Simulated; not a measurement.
An input:

```yaml
crystal:
  lattice:
    - [2.7906000765, 0.0, 0.0]
    - [-1.3953000383, 2.416730558, 0.0]
    - [0.0, 0.0, 4.9529890501]
  atoms:
    - { symbol: Ta, position: [0.3333333333, 0.6666666667, 0.25] }
    - { symbol: Ta, position: [0.6666666667, 0.3333333333, 0.75] }
hamiltonian:
  xc: revpbe
  pseudopotentials:
    kind: paw
    paw:
      Ta: "pseudopotentials/Ta.paw"
basis:
  ecutwfc: 420
  fft_grid_basis: typed
kpoints:
  mp_grid: { grid: [14, 14, 7], shift: [0, 0, 0] }
magnetization:
  spin_polarized: false
scf:
  occupations: { method: fermi_dirac, width: 0.1 }
  lower_state_search: "off"
output:
  stress: true
```

and its output:

```
Engine: dft, x86_64-unknown-linux-gnu
Pseudopotentials: kind: paw
Pseudopotential: Ta, paw, valence charge 13, recommended cutoff 420 eV (normal) 
Functional definition: revPBE
  parameter kappa = 1.245
  parameter beta = 0.06672455060314922
  exchange = pbe_x(kappa = kappa, mu = beta*pi^2/3)
  correlation = pbe_c(beta = beta)
Crystal: 2 atoms, lattice volume = 33.404 Å³
Basis set: ecut = 420 eV, 677 PW (Γ)
Bands: 17, of which v1, the nominal top of the filled ones, is band 13 counted from 1 (12 counted from 0)
Symmetry: 24 space group operations
Space group: P63/mmc (ITA 194), of the structure as read, at distance tolerance 3.2e-5 Å
k-points: 96 of 1372
Non-local potential: Ta, projectors of the file, l = 0: 3, l = 1: 2, l = 2: 2, l = 3: 1
PAW form: soft (Blöchl's): semilocal exchange-correlation on the pseudo side does not see the compensation charge
PAW frozen core: Ta, regenerated for the run's functional, and the local potential with it (the file was generated under x = pbe(κ = 0.804, μ = 0.2195149727645171), c = pbe(β = 0.06672455060314922))
PAW one-centre angular grid: Ta, 590 points (default); XC on 64 Gauss nodes
Initial density: superposition of atomic densities (neutral atoms: chi_scale 0, normalization atom), corrected by the library's trained network
Initial wavefunctions: pseudopotential atomic-orbital guess
Functional: x = revpbe(κ = 1.245, μ = 0.2195149727645171), c = pbe(β = 0.06672455060314922)
SCF iter   1: F=—  HF=-19881.478029 eV  |F-HF|=—  |Δ(HF+E_count)|=         —  Δρ=6.75e-3  dr2=1.07e-2  ethr=1.77e-3  ⟨swp⟩=5.2  Hψ=7345  notcnv=0
SCF iter   2: F=—  HF=-19881.475909 eV  |F-HF|=—  |Δ(HF+E_count)|=   2.12e-3  Δρ=4.14e-3  dr2=4.51e-3  ethr=4.12e-5  ⟨swp⟩=1.2  Hψ=2447  notcnv=0
SCF iter   3: F=—  HF=-19881.474774 eV  |F-HF|=—  |Δ(HF+E_count)|=   1.13e-3  Δρ=4.71e-4  dr2=4.03e-5  ethr=1.74e-5  ⟨swp⟩=2.0  Hψ=2106  notcnv=0
SCF iter   4: F=—  HF=-19881.474768 eV  |F-HF|=—  |Δ(HF+E_count)|=   6.33e-6  Δρ=9.69e-5  dr2=1.85e-6  ethr=1.55e-7  ⟨swp⟩=2.2  Hψ=2940  notcnv=0
iter 5 did not close the SCF: its close was put off for the readings that it lacked (scf_convergence_deferred on its scf_iter line)
SCF iter   5: F=-19881.474768 eV  HF=-19881.474768 eV  |F-HF|=6.17e-9  |Δ(HF+E_count)|=   3.83e-8  Δρ=2.46e-5  dr2=8.38e-8  ethr=7.12e-9  ⟨swp⟩=2.1  Hψ=2126  notcnv=0
SCF iter   6: F=-19881.474768 eV  HF=-19881.474768 eV  |F-HF|=1.16e-10  |Δ(HF+E_count)|=   1.42e-8  Δρ=3.17e-6  dr2=1.75e-9  ethr=3.22e-10  ⟨swp⟩=2.0  Hψ=5524  notcnv=0
SCF 1 converged in 6 iterations: F = -19881.474768 eV  dr2 = 1.75e-9
SCF converged after 6 iterations
Free energy (F): -19881.474768 eV
Harris-Foulkes:  -19881.474768 eV  (|F-HF|=1.16e-10)
Internal energy: -19881.399408 eV  (E = F + TS)
E sigma→0 (E₀):  -19881.437088 eV
Entropy (-TS):   -0.075360 eV (-37.680 meV/atom)
Fermi energy:    20.804946 eV
--- Per-component energies (eV) ---
  E_band       = -159.588022
  E_kinetic    = 739.901873
  E_local      = -1014.123640  (includes V_loc(G=0)·N_el)
  E_nonlocal   = 30.708005
  E_hartree    = 360.672347
  E_xc         = -439.839855
  E_vxc        = -411.273667  (∫ρ·V_xc dr)
  E_paw        = -16811.901063  (= ΣΔE_a)
  E_vpaw       = -226.145015  (= ΣTr[D̂ρ^β])
  E_aug_tail   = 0.000318  (compensation charges beyond the density's cutoff)
  E_ewald      = -2746.778851
  E_core_change = -0.038542  (= ΣΔE_core)
  E_smearing   = -0.075360  (= −TS)
  E_closure    = 0.000000  (closes the sum)
  Σ components = -19881.474768   (vs F -19881.474768, Δ=0.00e0)
--- Stress (GPa, compression-positive) ---
       31.088577       0.000000      -0.000000
        0.000000      31.088577       0.000000
       -0.000000       0.000000      28.038307
  P = ⅓ Tr σ = 30.0718 GPa (300.718 kbar)
```

The revPBE equation of state behind this (2 atoms in its input) took 1.1 s (wall time) on 2 threads (processor not recorded). The program was a development build.
